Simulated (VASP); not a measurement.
Input of a VASP 6.6.1 run:

The input INCAR:

```
ALGO = Normal ; EDIFF = 1E-6
ENCUT = 520 ; GGA = PE
ISIF = 2 ; ISMEAR = 0
ISPIN = 2 ; LASPH = T
LCHARG = F ; LDAU = T
LDAUJ = 0 0 ; LDAUL = 2 -1
LDAUPRINT = 1 ; LDAUTYPE = 2
LDAUU = 7 0 ; LMAXMIX = 4
LORBIT = 11 ; LREAL = F
LWAVE = F ; MAGMOM = 3 0 0
NBANDS = 24 ; NELM = 150
PREC = Accurate ; SIGMA = 0.05
```

KPOINTS

```
k-points
0
Gamma
  6 6 6
```

Contents of POSCAR:

```
TcS2
1.0
    1.8329162900      1.0582347200      5.5415962700
   -1.8329162900      1.0582347200      5.5415962700
    0.0000000000     -2.1164694300      5.5415962700
Tc S
1 2
Direct
    0.0000000000      0.0000000000      0.0000000000
    0.2520000000      0.2520000000      0.2520000000
    0.7480000000      0.7480000000      0.7480000000
```

Potentials or basis: VASP PAW PBE potentials, release 64 (Tc_pv, S).

Launch:

```sh
$ cat potpaw_PBE.64/Tc_pv/POTCAR potpaw_PBE.64/S/POTCAR > POTCAR
$ mpirun -np 1 vasp_std > vasp.out
```

(1) Predict the largest force.

(2) Estimate the pressure.

(3) Predict the site moments.

Answers

(1) 0.165 eV/Å.

(2) 0.1 GPa.

(3) Tc +3.42; S -0.17 μB.

Cost: the PBE+U single point behind this (3 atoms in its input) took 7.6 min of wall time on one MPI rank of AMD EPYC 7R43 (Zen 3). The host was shared, so the time is rough.
